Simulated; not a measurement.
Charge transition levels of F started on a N site in zincblende GaN

Supercell of 64 atoms (a = 8.996 Å, b = 8.996 Å, c = 8.996 Å, α = 90.00°, β = 90.00°, γ = 90.00°), the single k point (¼, ¼, ¼) without its symmetry partners, the program with PAW and plane waves, without spin–orbit coupling. Each charge state was relaxed with PBEsol; other functionals are single points on PBEsol atoms; where several starts ran, each row takes the lowest. The valence top and gap of the host come from its small cell on a dense mesh, with the band extrema sought between the mesh points, lined up by the mean potential. Energies hold the monopole and alignment terms (assumed dielectric constant 9.7) and put the Fermi level at the host's valence top.

PBEsol (host gap 1.70 eV):

```csv
charge,energy less that of q = +2 (eV),moment (μB),nearest atoms to the placed atom or the middle of the vacant sites (Å)
+2,0.000,0 (no spin),"Ga 2.19, Ga 2.20, Ga 2.21, Ga 2.21"
+1*,1.914,1.0,"Ga 2.11, Ga 2.17, Ga 2.17, Ga 2.19"
0,3.657,0 (no spin),"Ga 1.89, Ga 1.90, Ga 2.54, Ga 2.54"
−1*,6.770,0.9,"Ga 1.90, Ga 1.90, Ga 2.54, Ga 2.58"
```

Question: Where do the PBEsol transition levels lie? A level (q/q′) is [E(q′) − E(q)]/(q − q′).

Answer: Among the charges computed, from the valence top: (+2/0) at 1.83 eV, above the gap; (0/−1) at 3.11 eV (with a starred state), above the gap.

HSE06 (host gap 3.00 eV):

| charge | energy less that of q = +2 (eV) | moment (μB) | nearest atoms to the placed atom or the middle of the vacant sites (Å) |
| --- | --- | --- | --- |
| +2 | 0.000 | 0 (no spin) | Ga 2.19, Ga 2.20, Ga 2.21, Ga 2.21 |
| 0 | 5.342 | 0 (no spin) | Ga 1.89, Ga 1.90, Ga 2.54, Ga 2.54 |

Question: Where do the HSE06 transition levels lie? A level (q/q′) is [E(q′) − E(q)]/(q − q′).

Answer: Among the charges computed, from the valence top: (+2/0) at 2.67 eV, across charges that are missing here (it is a level only if those are never the lowest).

* the charge sits partly or wholly in a band of the host, so this cell can't place a level with this state, and a match or miss with it says little.

A level within a few tenths of an eV of an edge may be shallow, or near the edge only because that functional's gap is too small. A cell of this size at one k point can't place a shallow carrier.

Semilocal functionals tend to spread a hole or an electron that a hybrid traps, and a hybrid on PBEsol atoms lacks the distortion that traps it.

Each state relaxed from few starts and may have missed a lower structure; the structure can change with the charge, also beyond the atoms listed.

By PBEsol the host's top filled band at this k point lies 0.16 eV below the valence top and its lowest empty band 1.15 eV above the conduction edge. A charge in those bands shifts the levels by as much, and the point-charge term doesn't apply to it.

A level outside the gap means that one of its two charge states isn't stable for a Fermi level in the gap, in this cell.

Fluorine brings two more valence electrons than the nitrogen it replaces, so the +2 state corresponds to F⁻ on an N³⁻ site, and F_N is nominally a double donor. In that state all four listed Ga neighbours lie well beyond a normal Ga–F bond length, as expected when a small, singly charged anion holds the surrounding cations only weakly. With two electrons added, fluorine moves off centre, forming two ordinary Ga–F bonds at 1.89 and 1.90 Å and leaving two Ga atoms at 2.54 Å. The electrons probably settle in Ga 4s/4p-derived orbitals on the cations left behind, much as at a nitrogen vacancy, and this would offset the cost of the distortion.

HSE06 puts the two-electron (+2/0) position high in the gap, at 2.67 eV. Relative to the valence top it rises by less than the gap widens from PBEsol, which suggests a state that doesn't simply follow the conduction edge. Without formation energies against competing sites, the results don't show whether fluorine would choose the nitrogen site at all.

Wall time of the runs, where recorded: PBEsol relaxation (4 runs, 64 atoms), 3.9 to 16 s each on one NVIDIA GB200 or GB300 GPU, with 8 threads; PBEsol single point (5 runs, 2 to 64 atoms), 0.5 to 21 s each on 2 to 8 threads, plus one NVIDIA GB300 GPU for one of the runs; HSE06 single point (7 runs, 2 to 64 atoms), 4.6 s to 5.9 min each on 2 to 8 threads, plus one NVIDIA GB200 or GB300 GPU for 3 of the runs. They ran on 2 to 8 threads of Arm Neoverse V2 (where recorded), plus one NVIDIA GB200 or GB300 GPU for 8 of the runs. This isn't a like-for-like benchmark. Some machines were shared with other jobs. The program was a development build.
